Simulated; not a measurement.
## MoWSe4 (P-6m2) at 2 levels of theory

One geometry, relaxed with PBE; plane waves with PAW potentials, scalar-relativistic. No spin polarisation. Gaps are the least over mesh and band path; pressure is positive in compression.

```cif
data_structure
_symmetry_space_group_name_H-M 'P-6m2'
_symmetry_Int_Tables_number 187
_cell_length_a 3.3201
_cell_length_b 3.3201
_cell_length_c 16.8136
_cell_angle_alpha 90.000
_cell_angle_beta 90.000
_cell_angle_gamma 120.000
_cell_volume 160.51
loop_
_atom_site_label
_atom_site_type_symbol
_atom_site_symmetry_multiplicity
_atom_site_Wyckoff_symbol
_atom_site_fract_x
_atom_site_fract_y
_atom_site_fract_z
_atom_site_occupancy
Mo1 Mo 1 a 0.00000 0.00000 0.00000 1
W1 W 1 b 0.00000 0.00000 0.50000 1
Se1 Se 2 h 0.33333 0.66667 0.09927 1
Se2 Se 2 h 0.33333 0.66667 0.59983 1
```

| level | cutoff (eV) | k mesh | gap (eV) | pressure (GPa) |
| --- | --- | --- | --- | --- |
| PBE | 420 | 12×12×2 | 1.22 | 0.0 |

Question: What comes out on the same cell with r2SCAN?

Answer:
```csv
level,cutoff (eV),k mesh,gap (eV),pressure (GPa)
r2SCAN,500,12×12×2,1.30,-1.3
```

Spin-orbit coupling matters for the bands of heavy elements and is left out. The cell holds layers, chains or molecules and no dispersion correction was added, so their binding is poorly described.

The cell was found from a structure generator's guess, not taken from experiment.

Wall-clock times with 6 atoms in the input, where recorded: PBE cell relaxation, 26 s; PBE single point, 58 s; r2SCAN single point, 75 s. They ran on 4 threads of Intel Xeon Platinum 8259CL (Skylake/Cascade Lake). Each time covers all that its run computed. The hosts were shared, so the times are rough. The program was a development build.
